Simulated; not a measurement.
## TiSi8Mo3: balancing the decomposition

Method: DFT PBE, scalar-relativistic, plane waves, PAW. Settings: cutoff 420 eV, Γ-centred meshes spaced at most about 0.3 Å⁻¹, and about 0.25 Å⁻¹ or finer for metals (2π included), Gaussian smearing. No spin polarisation.

Formation energies are uncorrected and refer to the elements' standard structures at the same level.

These are static total energies at zero pressure.

A trial structure of TiSi8Mo3 (reached from: Ti/Mo ordered on a cell of Si2Mo; relaxed: space group P4/mmm (No. 123), a = 4.551 Å, c = 7.948 Å) has a formation energy of -0.468 eV/atom. At its composition the lowest mixture among the elements and 14 reference phases computed alike (others may be missing) consists of these:

```tsv
phase	source	ΔE_f (eV/atom)
Si2Mo (I4/mmm)	COD	-0.494
TiSi2 (Cmcm)	Materials Project	-0.566
```

Q: Write the balanced decomposition and find its energy per atom, per formula unit and per mole of formula units.

A: Balancing Ti, Si and Mo gives TiSi8Mo3 → 3 Si2Mo + TiSi2. The left side holds 12 atoms, and the products take 9/12 (Si2Mo) and 3/12 (TiSi2) of them. The mixture therefore lies at 9/12 × (-0.494) + 3/12 × (-0.566) = -0.512 eV/atom. The reaction energy is -0.512 − (-0.468) = -0.044 eV/atom. Times 12 atoms that is -0.528 eV per TiSi8Mo3, and times 96.485 it is -51 kJ per mole of TiSi8Mo3. Decomposition is downhill, so the trial structure is unstable against this mixture.
